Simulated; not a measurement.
Rocksalt RbCl, relaxed with r2SCAN. It is cubic, Fm-3m (No. 225); conventional cell a = 6.612 Å, 36.13 Å³ an atom. Around Rb lie 6 Cl at 3.31 Å; around Cl lie 6 Rb at 3.31 Å.

The axes x, y and z are those of this cell:
```
Rb Cl
1.0
     0.00000    3.30581    3.30581
     3.30581    0.00000    3.30581
     3.30581    3.30581    0.00000
Rb Cl
1 1
Direct
  0.00000 0.00000 0.00000
  0.50000 0.50000 0.50000
```

Unstrained: With PBE the gap is 4.957 eV and direct, at Γ. With r2SCAN the gap is 5.556 eV and direct, at Γ. The HSE06 gap is direct at Γ: 6.250 eV. Meshes: PBE 6×6×6, r2SCAN 6×6×6, HSE06 4×4×4. Strains are changes of length per length, and xy shears are angles. After each strain the atoms were relaxed again with r2SCAN within the symmetry that the strain leaves, so tilts or polar shifts that break it weren't tested; points keep the names that they have in the unstrained zone. No spin polarisation and no zero-point or thermal motion.

**Question.** Estimate what xy shear, engineering strain (angle) +2.38 % does to the gap.

**Answer.** PBE: the gap goes from 4.957 to 4.940 eV (-0.017 eV); with r2SCAN the top three valence levels at Γ, degenerate before, become 1+1+1 from the top over 31 meV. r2SCAN: the gap goes from 5.556 to 5.539 eV (-0.017 eV). HSE06: the gap goes from 6.250 to 6.232 eV (-0.018 eV). The r2SCAN energy rises by 0.3 meV an atom.

**Question.** Apply biaxial -5.31 % in x and y, z held. How far does the gap move, against the unstrained cell?

**Answer.** PBE: the gap goes from 4.957 to 5.267 eV (+0.310 eV); with r2SCAN the top three valence levels at Γ, degenerate before, become 2+1 from the top over 106 meV. r2SCAN: the gap goes from 5.556 to 5.866 eV (+0.310 eV). HSE06: the gap goes from 6.250 to 6.584 eV (+0.334 eV). The r2SCAN energy rises by 37.5 meV an atom.

**Question.** Apply isotropic +2.43 % on every length. How far does the gap move, against the unstrained cell?

**Answer.** PBE: the gap goes from 4.957 to 4.737 eV (-0.220 eV). r2SCAN: the gap goes from 5.556 to 5.336 eV (-0.220 eV). HSE06: the gap goes from 6.250 to 6.014 eV (-0.236 eV). The r2SCAN energy rises by 8.7 meV an atom.

The meshes of the hybrids are coarse, so their gaps aren't converged to the digits shown.

The splittings at Γ are without spin-orbit coupling, which regroups them where it is of like size.

Wall time of the runs with 2 atoms in the input: PBE single point (4 runs), 0.85 to 2 s each; r2SCAN single point (4 runs), 1.9 to 5 s each; HSE06 single point (4 runs), 16 to 28 s each. They ran on 2 to 4 threads of AMD EPYC 7R13 (Zen 3) or Arm Neoverse N1. Launch command of the longest: `dft run input.yaml --threads 4 --pin off --max-ram 3686MiB --backend cpu --events-out ev --progress --plain --runs-dir out`. This isn't a like-for-like benchmark. The hosts were shared, so the times are rough. The program was a development build.
